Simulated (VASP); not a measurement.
Here is a VASP 6.6.1 calculation.

The input INCAR:

```
SYSTEM = Si4H3C
PREC = Accurate ; ENCUT = 450
EDIFF = 1E-7 ; ISMEAR = -1
SIGMA = 0.05 ; LREAL = .False.
LASPH = .True. ; NELM = 100
ALGO = Fast ; ISIF = 2
LWAVE = .False. ; LCHARG = .True.
GGA = PE ; LELF = .True.
LVHAR = .True. ; LVACPOTAV = .True.
```

The input KPOINTS:

```
regular mesh
0
Gamma
  6 6 1
  0 0 0
```

Contents of POSCAR:

```
Si4H3C                                  
1.0
    3.8402969286      0.0000000000      0.0000000000
    1.9201484643      3.3257946983      0.0000000000
    0.0000000000      0.0000000000     26.6906652639
  Si              C               H             
     8     2     6
Direct
     1.0000000000000000    0.0000000000000000    0.6928715464770442
     0.3333333332999970    0.3333333332999970    0.6626126770714714
     0.3333333332999970    0.3333333332999970    0.5741447083297275
     0.6666666667000030    0.6666666667000030    0.5443001904019628
     0.6666666667000030    0.6666666667000030    0.4556998095980372
     1.0000000000000000    0.0000000000000000    0.4258552916702725
     1.0000000000000000    0.0000000000000000    0.3373873229285287
     0.3333333332999970    0.3333333332999970    0.3071284535229558
     1.0000000000000000    0.0000000000000000    0.7650136994424860
     0.3333333332999970    0.3333333332999970    0.2349863005575140
     0.1531611775149308    0.1531611775149308    0.7800665750916410
     0.6936776450701400    0.1531611775149308    0.7800665750916410
     0.1531611775149308    0.6936776450701400    0.7800665750916410
     0.1801721558850752    0.1801721558850752    0.2199334249083592
     0.6396556883298589    0.1801721558850752    0.2199334249083592
     0.1801721558850752    0.6396556883298589    0.2199334249083592
```

Potentials or basis: VASP PAW PBE potentials, release 64 (Si, C, H).

Command:

```bash
$ cat potpaw_PBE.64/Si/POTCAR potpaw_PBE.64/C/POTCAR potpaw_PBE.64/H/POTCAR > POTCAR
$ mpirun -np 1 vasp_std > vasp.out
```

Q: What does it give for the largest force?

A: 0.007 eV/Å.

Q: What does it give for the band gap on the k mesh?

A: 0.92 eV, indirect (least direct gap 1.65 eV).

Forces on the atoms (eV/Å):
```
Si   0.000  0.000  0.007
Si   0.000  0.000  0.001
Si   0.000  0.000  0.006
Si   0.000  0.000 -0.006
Si   0.000  0.000  0.006
Si   0.000  0.000 -0.006
Si   0.000  0.000 -0.001
Si   0.000  0.000 -0.007
C    0.000  0.000  0.003
C    0.000  0.000 -0.003
H    0.004  0.002 -0.004
H   -0.004  0.002 -0.004
H    0.000 -0.005 -0.004
H   -0.004 -0.002  0.004
H    0.004 -0.002  0.004
H    0.000  0.005  0.004
```

 PBE gaps usually lie below the measured ones, often by a third to a half.

Cost: the VASP run behind this took 2 min (wall time) on one MPI rank of Intel Xeon Platinum 8559C (Emerald Rapids). The host was shared with other jobs, which can slow a run.
